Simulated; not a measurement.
AlGaP2, ordered on the zincblende lattice (R3m) with 4 atoms a cell, relaxed with r2SCAN: 4 runs, each a calculation of independent-particle optics. The symmetry is R3m (No. 160, trigonal); a = 3.865 Å, c = 18.934 Å in the conventional setting, 20.41 Å³ an atom. Around Al lie 4 P at 2.37 Å; around Ga lie 4 P at 2.37 Å; around P lie 3 Al at 2.37 Å and 1 Ga at 2.37 Å; around P lie 3 Ga at 2.37 Å and 1 Al at 2.37 Å. No spin polarisation. The prototype was imposed, so other structures may be more stable.

```
CELL_PARAMETERS angstrom
1.93255 1.11576 6.31133
-1.93255 1.11576 6.31133
0.00000 -2.23151 6.31133
ATOMIC_POSITIONS crystal
Al 0.00019 0.00019 0.00019
Ga 0.49989 0.49989 0.49989
P 0.37490 0.37490 0.37490
P 0.87502 0.87502 0.87502
```

On meshes this coarse, single peaks can be features of the mesh. No local fields, no excitons; the zone sum runs over the cells of the mesh, and ε∞ includes the bands left out of the spectrum. Up to four peaks are listed, those above 15 % of the tallest and inside the complete range; the four can differ from row to row. Rows marked drawn have settings drawn at random (some not listed).

```
functional  k mesh  broadening (eV)    scissors (eV)  range (eV)  settings  direct gap on the mesh before scissors (eV)  ε∞ xx  ε∞ yy  ε∞ zz  complete up to (eV)  tallest peaks of mean ε₂ (eV)
       PBE   6×6×6              0.1             0.00        0–13    chosen                                         1.86   9.81   9.81   9.79                 13.0                      4.30 5.65
    r2SCAN   6×6×6              0.1             0.00        0–13    chosen                                         2.29   8.59   8.59   8.59                 13.0                      4.70 6.05
       PBE   6×6×6              0.1  0.91 (to HSE06)        0–13    chosen                                         1.86   8.35   8.35   8.34                 13.0                      5.25 6.55
       LDA   6×6×6             0.05             0.30        2–30     drawn                                         1.67   9.78   9.78   9.76                 30.0                      4.50 5.80
```

The fundamental gap is indirect (1.59 eV with PBE on 6×6×6); the table holds the direct one.

Spin-orbit coupling is left out.

Cost: 4 timed runs behind this (inputs of 4 atoms) needed 21 to 46 s of wall time each, on 4 threads of Arm Neoverse V1. Launch command: `dft run input.yaml --threads 4 --pin off --max-ram 3686MiB --backend cpu --events-out ev --progress --plain --runs-dir out`. The hosts were shared, so the times are rough. The program was a development build.
